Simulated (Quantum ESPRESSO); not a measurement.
The system is GaF.

```
CELL_PARAMETERS angstrom
0.00000 2.57696 2.57696
2.57696 0.00000 2.57696
2.57696 2.57696 0.00000
ATOMIC_POSITIONS crystal
Ga 0.25000 0.25000 0.25000
F 0.00000 0.00000 0.00000
```

The cell was built by a generator and needn't be a form met in nature.

```yaml
Program: Quantum ESPRESSO 7.5
Task: phonons and Raman activities
Functional: PBEsol
Potentials_or_basis: GBRV 1.5 PBEsol
Cutoff: 762 eV
Density_cutoff: 6095 eV
k_mesh: 4 × 4 × 4, shifted
Occupations: fermi-dirac, width 0.05 eV
Spin: no spin polarisation
Mixing_beta: 0.5
Most_SCF_iterations: 120
SCF_threshold: 4e-10 Ry
```

The cell and the atoms were relaxed first, to 21.19 Å³/atom (a = 3.914 Å, b = 3.914 Å, c = 3.914 Å, α = 60.00°, β = 60.00°, γ = 60.00°), and the response was taken there.

The first run showed a gap, so the response started from a second, tighter run with fixed occupations.

Problem. What is the highest optical frequency at the zone centre, leaving out the macroscopic field of polar modes?

Solution. 79 cm⁻¹, a mode of symmetry T2 (IR and Raman). With the field the highest mode lies at 213 cm⁻¹.

Optical modes at Γ, degenerate ones joined, polar ones without the macroscopic field:
```csv
cm⁻¹,components,symmetry,active in,"IR intensity, summed ((D/Å)²/amu)"
79,3,T2,IR and Raman,10.54
```

Non-resonant Raman activities from finite differences of the dielectric tensor, degenerate modes summed:
```
cm⁻¹  modes  symmetry  activity (Å⁴/amu)
  79      3        T2                7.0
```

Caveat: the volume moved by over 15 % at a fixed basis, so the end points are rough.

Cost: the Quantum ESPRESSO run behind this (2 atoms in its input) needed 11 min (wall time) on 4 MPI ranks of Arm Neoverse V2. The host was shared with other jobs, which can slow a run.
